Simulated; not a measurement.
## Two states of SrCrF6

```yaml
crystal:
  lattice:
    - [3.71403, 2.16288, 2.45669]
    - [-3.63110, 2.16480, 2.32725]
    - [0.04313, -4.18834, 2.26807]
  atoms:
    - { symbol: Sr, position: [0.49789, 0.49998, 0.49270] }
    - { symbol: F, position: [0.25703, 0.89528, 0.25534] }
    - { symbol: F, position: [0.25956, 0.25619, 0.89863] }
    - { symbol: F, position: [0.89468, 0.26271, 0.25910] }
    - { symbol: F, position: [0.73629, 0.09888, 0.74128] }
    - { symbol: F, position: [0.11558, 0.73626, 0.73554] }
    - { symbol: F, position: [0.74224, 0.74824, 0.11268] }
    - { symbol: Cr, position: [0.99866, 0.99167, 0.99475] }
```

Method: r2SCAN, with U_eff = 1.47 eV on Cr d (all-electron-ortho-atomic projectors); PAW, plane waves to 500 eV, 4×4×4 (shifted by 0.5, 0, 0 steps) mesh, fermi-dirac occupations (width 0.1 eV), atoms fixed.

State A: no moments (no spin polarisation). State B: Cr8 up (collinear spin).

Which state is lower, and how do they differ?

State B is lower by 234.5 meV an atom at zero smearing; in free energy at this smearing B lies -226.8 meV an atom from A.

| state | free energy (meV/atom) | largest moment in a small sphere (μB) | net moment (μB/cell) | gap on mesh (eV) | pressure (GPa) | largest force (eV/Å) |
| --- | --- | --- | --- | --- | --- | --- |
| A | 226.8 | 0.00 | 0.00 | 0.38 | -4.1 | 0.84 |
| B | 0.0 | 1.62 | 2.00 | 1.05 | -3.4 | 1.07 |

Origin: a cell with some sites substituted, so it need not be a known compound. Caveats: an odd or shifted mesh can miss the band edges, so this level's true gap may be smaller.

Time and hardware: of two timed runs behind this (inputs of 8 atoms), the shorter took 2.5 min of wall time and the longer 3.1 min, on one thread (processor not recorded). The program was a development build.
